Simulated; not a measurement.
Computed with an electronic-structure code, DFT PBE, scalar-relativistic, plane waves, PAW. Settings: cutoff 420 eV, Γ-centred meshes spaced at most about 0.3 Å⁻¹ (2π included), Gaussian smearing. No spin polarisation.

Each guess is relaxed in cell and atoms at zero pressure, on a coarse mesh first where it starts far from rest and then on a converged one. The steps can't lower the symmetry of the start, but it can rise. Energies are static (0 K, no zero-point motion).

Two unrelaxed guesses for ScCuC₄N₄:

Guess 1. (collinear spin from parallel moments)

Space group P-43m (No. 215). a = 6.004 Å, b = 6.004 Å, c = 6.004 Å, α = 90.00°, β = 90.00°, γ = 90.00°
```
atom  site  symmetry       x       y       z
  Sc    1a      -43m  0.0000  0.0000  0.0000
  Cu    1b      -43m  0.5000  0.5000  0.5000
   C    4e       .3m  0.1944  0.1944  0.1944
   N    4e       .3m  0.3070  0.3070  0.3070
```

Guess 2. (collinear spin from parallel moments)

Space group P-43m (No. 215). a = 6.013 Å, b = 6.013 Å, c = 6.013 Å, α = 90.00°, β = 90.00°, γ = 90.00°
| atom | site | symmetry | x | y | z |
| --- | --- | --- | --- | --- | --- |
| Sc | 1b | -43m | 0.5000 | 0.5000 | 0.5000 |
| Cu | 1a | -43m | 0.0000 | 0.0000 | 0.0000 |
| C | 4e | .3m | 0.1841 | 0.1841 | 0.1841 |
| N | 4e | .3m | 0.2964 | 0.2964 | 0.2964 |

Question: Where do they end, and which end is lower?

Answer: Guess 2 ends lower, by 224 meV/atom. Guess 1: P-43m at 21.6 Å³/atom → P-43m at 23.3 Å³/atom; Guess 2: P-43m at 21.7 Å³/atom → P-43m at 21.4 Å³/atom. The shortest distance is 1.17 Å (C–N) in the end of guess 1 and 1.18 Å (C–N) in the end of guess 2. End of guess 1. Conventional cell: a = 6.153 Å. Sc has 4 C at 2.22 Å; Cu has 4 N at 1.94 Å; C is surrounded by 1 N at 1.17 Å and 1 Sc at 2.22 Å; N is surrounded by 1 C at 1.17 Å and 1 Cu at 1.94 Å. End of guess 2. Conventional cell: a = 5.978 Å. Around Sc lie 4 N at 2.08 Å; around Cu lie 4 C at 1.92 Å; C has 1 N at 1.18 Å and 1 Cu at 1.92 Å; N has 1 C at 1.18 Å and 1 Sc at 2.08 Å.

Ends held by symmetry can be saddle points.
